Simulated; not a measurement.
TiRu: relaxed-ion elastic tensor

The calculation used DFT PBE, scalar-relativistic, plane waves, PAW. Plane waves to 420 eV; Γ-centred k mesh 14×14×14; Gaussian smearing of 0.10 eV. No spin polarisation.

The cell, relaxed at this level:
```yaml
crystal:
  lattice:
    - [3.08130, 0.00000, 0.00000]
    - [0.00000, 3.08130, 0.00000]
    - [0.00000, 0.00000, 3.08130]
  atoms:
    - { symbol: Ti, position: [0.00000, 0.00000, 0.00000] }
    - { symbol: Ru, position: [0.50000, 0.50000, 0.50000] }
```

The cell has the caesium chloride type, in a space group that the part of the Crystallography Open Database at hand lists for this formula; it was reached from a generator's guess. In a metal, frequencies and elastic constants depend on the k mesh and the smearing, soft modes and shear constants most.

Question: Give the relaxed-ion elastic constants (GPa, Voigt order xx yy zz yz xz xy, on the Cartesian axes of the cell above).

Answer:
C11 = 419.9, C12 = 112.5, C13 = 112.5, C22 = 419.9, C23 = 112.5, C33 = 419.9, C44 = 88.8, C55 = 88.8, C66 = 88.8 GPa; the others vanish.

Question: Is the crystal stable against homogeneous strain?

Answer: Yes: the least eigenvalue of the tensor is 88.8 GPa.

Question: And the moduli of a polycrystal (Hill averages)?

Answer: B = 215 GPa, G = 111 GPa, E = 284 GPa, ν = 0.28.

Run time: the PBE elastic-constant run behind this (2 atoms in its input) took 29 s of wall time on one thread of AMD EPYC 9R45 (Zen 5), with a peak memory of 0.57 GiB. Launch command: `dft run input.yaml --threads 1 --pin off --max-ram 2560MiB --backend cpu --events-out ev --progress --plain --runs-dir out`. The host was shared, so the time is rough. The program was a development build.
